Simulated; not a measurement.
# Trial structures of SmAl2Se: starts and ends

Computed with DFT PBE, scalar-relativistic, plane waves, PAW, and for the lanthanide a 4f-in-core norm-conserving potential. All cells share a 690 eV cutoff and Γ-centred k meshes spaced at most about 0.3 Å⁻¹ (about 0.25 or finer for metals, 2π included). No spin polarisation in the final relaxations.

Each guess was relaxed in cell and atoms at zero pressure, within the symmetry of its start. All energies are static (0 K, no zero-point motion). Coordination counts Al or Sm atoms around Se (for each partner element, those within 1.25 times its shortest distance or 1.15 times the sum of covalent radii, where it is the nearest in units of that sum or under 1.3; a plus sign parts groups by distance over the sum of covalent radii; the shortest distance is added where it exceeds 1.18 times the sum of covalent radii).

```tsv
guess	made from	start group	V start (Å³/atom)	end group	V end (Å³/atom)	coordination at the end	gap on mesh (eV)	E over the lowest end (meV/atom)
1	LaAuO2 type	R-3m	24.3	R-3m	29.4	Se 2+6	0	320
2	Na2LiN type	P6/mmm	20.3	P6/mmm	27.2	Se 2+6	0	324
3	random cell	I4/mmm	24.8	I4/mmm	24.1	Se 2	0	122
4	Na2LiN type	P6/mmm	20.3	P6/mmm	33.0	Se 2	0	305
5	AgSbTe2 type	P4/mmm	20.3	?	?	?	?	?
6	random cell	P-6m2	24.5	P-6m2	25.6	Se 6	0	335
7	ScInPd2 type	P4/mmm	21.4	P4/mmm	21.7	Se 2+8	0	0
```

Guess 5 as it starts:

```
Sm Al Se
1.0
     3.85891    0.00000    0.00000
     0.00000    3.85891    0.00000
     0.00000    0.00000    5.45733
Sm Al Se
1 2 1
Direct
  0.00000 0.00000 0.50000
  0.00000 0.00000 0.00000
  0.50000 0.50000 0.50000
  0.50000 0.50000 0.00000
```

Problem. Predict the end of this guess and its energy over the lowest end.

Solution. It ends in space group P4/mmm (No. 123), with a = 4.233 Å, c = 5.985 Å, 26.8 Å³/atom and no gap. It lies 0.52 eV/atom over the lowest end, above guess 6 and so the highest of the set. Counting Al or Sm atoms around Se, this end has Se 6 from 3.0 Å and the lowest (guess 7) has Se 2+8.

```
Sm Al Se
1.0
     4.23315    0.00000    0.00000
     0.00000    4.23315    0.00000
     0.00000    0.00000    5.98537
Sm Al Se
1 2 1
Direct
  0.00000 0.00000 0.50000
  0.00000 0.00000 0.00000
  0.50000 0.50000 0.50000
  0.50000 0.50000 0.00000
```

Formation energies are uncorrected and refer to the elements' standard structures at the same level.

Problem. Is the lowest end bound against the elements?

Solution. Yes: its formation energy is −0.30 eV/atom. Whether it is stable depends on the other phases of the system, which aren't compared here.

For metals, differences of a few meV/atom aren't resolved. In P4/mmm at 21.7 Å³/atom, I4/mmm, P6/mmm at 33.0 Å³/atom, R-3m, P6/mmm at 27.2 Å³/atom and others an odd number of valence electrons (the lanthanide is held trivalent, its 4f shell in the core) allows no gap without spin; another valence of the lanthanide, a larger cell or a magnetic state could open one. A magnetic state wasn't ruled out in cells without spin, among them I4/mmm, P6/mmm at 33.0 Å³/atom, R-3m, P6/mmm at 27.2 Å³/atom, P-6m2 and others. The reference form of Se is held partly by dispersion forces, which this level lacks. Cells relaxed within their symmetry can be saddle points. A lower structure may well exist outside this small set. Some structure types and database cells were kept out of the candidates from the start, so a known form may be missing.

The lanthanide is trivalent by construction, without f bands, f moments or other valences. The reference runs of the other elements, and any phases without the lanthanide, used 420 eV, which shifts energies against them by under 10 meV/atom. The lanthanide's reference is the lowest of its hcp, dhcp and fcc cells.

Run times: 7 of the runs behind this (PBE cell relaxation; inputs of 4 atoms) took 80 s to 4.6 min of wall time each (median 2.2 min), on one thread of Arm Neoverse V2. Launch command: `dft run input.yaml --threads 1 --pin off --max-ram 2560MiB --backend cpu --events-out ev --progress --plain --runs-dir out`. The hosts were shared with other jobs. The program was a development build.
